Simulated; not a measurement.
## How far is this CoSi6Ru5 from the hull?

These are results of DFT PBE, scalar-relativistic, plane waves, PAW, not measurements. All cells share a 420 eV cutoff and Γ-centred k meshes spaced at most about 0.3 Å⁻¹ (about 0.25 or finer for metals, 2π included). Spin is collinear in cells that carry moments; the others ran without spin or lost their moments.

The zero of energy is the elements' standard structures at the same level; no fitted shifts are applied.

All energies are static (0 K, no zero-point motion). The magnetic state reached may not be the lowest.

The competitors are the elements and 13 reference phases of this chemical system (from databases or known types, among them Co2Si, Co3Ru, Co3Si, Co4Ru, CoRu, CoSi, CoSi2, CoSi3), relaxed at the same level; other known phases may be missing.

The candidate was reached from: Ru/Co ordered on a cell of SiRu.

```xyz
12
Lattice="4.1362 0.0000 0.0000 0.0000 4.1362 0.0000 0.0000 0.0000 8.7250" Properties=species:S:1:pos:R:3 pbc="T T T"
Si    0.0000    2.0681    7.3054
Si    0.0000    2.0681    1.4197
Si    0.0000    2.0681    4.3625
Si    2.0681    0.0000    7.3054
Si    2.0681    0.0000    1.4197
Si    2.0681    0.0000    4.3625
Co    2.0681    2.0681    0.0000
Ru    0.0000    0.0000    5.8339
Ru    0.0000    0.0000    2.8911
Ru    2.0681    2.0681    5.8444
Ru    2.0681    2.0681    2.8807
Ru    0.0000    0.0000    0.0000
```

Question: Where does it stand against these competitors?

Answer: Not stable. Its formation energy is -0.555 eV/atom. The lowest competing mixture at this composition is this:

```json
{"phase": "CoSi", "space group": "P2_13 (No. 198)", "source": "Materials Project", "share of atoms": "0.1667", "ΔE_f (eV/atom)": "-0.606"}
{"phase": "SiRu", "space group": "P2_13 (No. 198)", "source": "Materials Project", "share of atoms": "0.8333", "ΔE_f (eV/atom)": "-0.633"}
```

The mixture lies at -0.628 eV/atom, and the candidate lies 73 meV/atom above it. The candidate matches no cell in the subsets of the Crystallography Open Database and the Materials Project at hand. It is metastable at best. Whether it is a true minimum wasn't tested by phonons. It carries parallel moments up to 0.6 μB.
